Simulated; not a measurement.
**Equation of state of titanium, dhcp**

Method: DFT, BLYP, plane waves (420 eV) with PAW, scalar-relativistic. The PAW files were generated under PBE, with cores re-solved for the functional.

The cell is scaled uniformly from the relaxed one, with fractional coordinates and shape fixed. Energies are extrapolated to zero smearing, pressures are those at the given smearing. Magnetic state: spin not included.

```
V (Å³/atom)  E − E₀ (meV/atom)  P (GPa)
     15.751               98.2    16.51
     16.467               40.2     9.98
     17.183                9.0     4.54
     17.899                0.0     0.02
     18.615                9.5    -3.74
     19.331               34.4    -6.84
     20.047               72.0    -9.41
```

Task: Fit a third-order Birch-Murnaghan equation.

Result: V₀ = 17.87 Å³/atom, B₀ = 104 GPa, B₀′ = 3.6.

Cost: 7 timed runs behind this (BLYP equation of state; inputs of 4 atoms) took 6.6 to 11 s of wall time each (median 7.3 s), on 2 threads of AMD EPYC 7R43 (Zen 3). The hosts were shared, so the times are rough. The program was a development build.
